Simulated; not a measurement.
Two states of NiF2

```yaml
crystal:
  lattice:
    - [4.69512, 0.00000, 0.00000]
    - [0.00000, 4.69512, 0.00000]
    - [0.00000, 0.00000, 3.08634]
  atoms:
    - { symbol: Ni, position: [0.00000, 0.00000, 0.00000] }
    - { symbol: Ni, position: [0.50000, 0.50000, 0.50000] }
    - { symbol: F, position: [0.30400, 0.30400, 0.00000] }
    - { symbol: F, position: [0.69600, 0.69600, 0.00000] }
    - { symbol: F, position: [0.80400, 0.19600, 0.50000] }
    - { symbol: F, position: [0.19600, 0.80400, 0.50000] }
```

Level: r2SCAN; 500 eV; 5×5×8 Γ-centred mesh; fermi-dirac occupations (width 0.0229 eV); the program, fixed geometry.

State A: Ni1 up, Ni2 down (collinear spin). State B: Ni1 down, Ni2 down (collinear spin).

Q: Compare the two self-consistent states.

A: State A is lower by 10.0 meV an atom at zero smearing.

| state | free energy (meV/atom) | largest moment in a small sphere (μB) | net moment (μB/cell) | gap on mesh (eV) | pressure (GPa) | largest force (eV/Å) |
| --- | --- | --- | --- | --- | --- | --- |
| A | 0.0 | 1.71 | 0.00 | 3.05 | -3.3 | 0.03 |
| B | 10.0 | 1.74 | 4.00 | 2.50 | -2.9 | 0.01 |

Origin: a known structure type with other elements, at an estimated volume, so it need not be a known compound. Caveats: gaps of Fe, Co and Ni magnets come out low on these datasets; an odd or shifted mesh can miss the band edges, so this level's true gap may be smaller.

Run times: two timed runs behind this (inputs of 6 atoms) needed 56 s of wall time each, on one thread (processor not recorded). The program was a development build.
